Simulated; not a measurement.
Set up this calculation, as the native input.

```
Task                : single point
Functional          : PBE
Potentials or basis : built-in PAW
Cutoff              : 420 eV (not typed: the program's choice for these potentials)
k mesh              : 6 × 6 × 7
Occupations         : fermi-dirac, width 0.05 eV
Spin                : no spin polarisation
```

The system is MgTe2.

```
Mg Te
1.0
     4.68694   -0.04687    0.00000
    -0.04687    4.68694    0.00000
     0.00000    0.00000    4.17283
Mg Te
1 2
Direct
  0.50000 0.50000 0.50000
  0.00000 0.50000 0.00000
  0.50000 0.00000 0.00000
```

The cell was built by a generator and needn't be a form met in nature.

The cell isn't the ideal one: strained by -2 %.

One way to write it, as run:

input.yaml

```yaml
crystal:
  lattice:
    - [4.68694, -0.0468694, 0.0]
    - [-0.0468694, 4.68694, 0.0]
    - [0.0, 0.0, 4.17283]
  atoms:
    - { symbol: Mg, position: [0.5, 0.5, 0.5] }
    - { symbol: Te, position: [0.0, 0.5, 0.0] }
    - { symbol: Te, position: [0.5, 0.0, 0.0] }
hamiltonian:
  xc: pbe
  pseudopotentials: { kind: paw }
kpoints:
  mp_grid: { grid: [6, 6, 7] }
scf:
  occupations: { method: fermi_dirac, width: 0.05 }
output:
  forces: true
  stress: true
  eigenvalues: true
```

Potentials or basis: built-in PAW.

The run is started by

```sh
$ dft run input.yaml --threads 2 --pin off --max-ram 5632MiB --backend cpu --events-out ev --progress --plain --runs-dir out
```

It gave:

The pressure is 0.0 GPa. The band gap on the k mesh is none (metal or under the smearing width).

It took 3.1 s on 2 threads of Arm Neoverse V2 (shared host), peak memory 0.39 GiB.
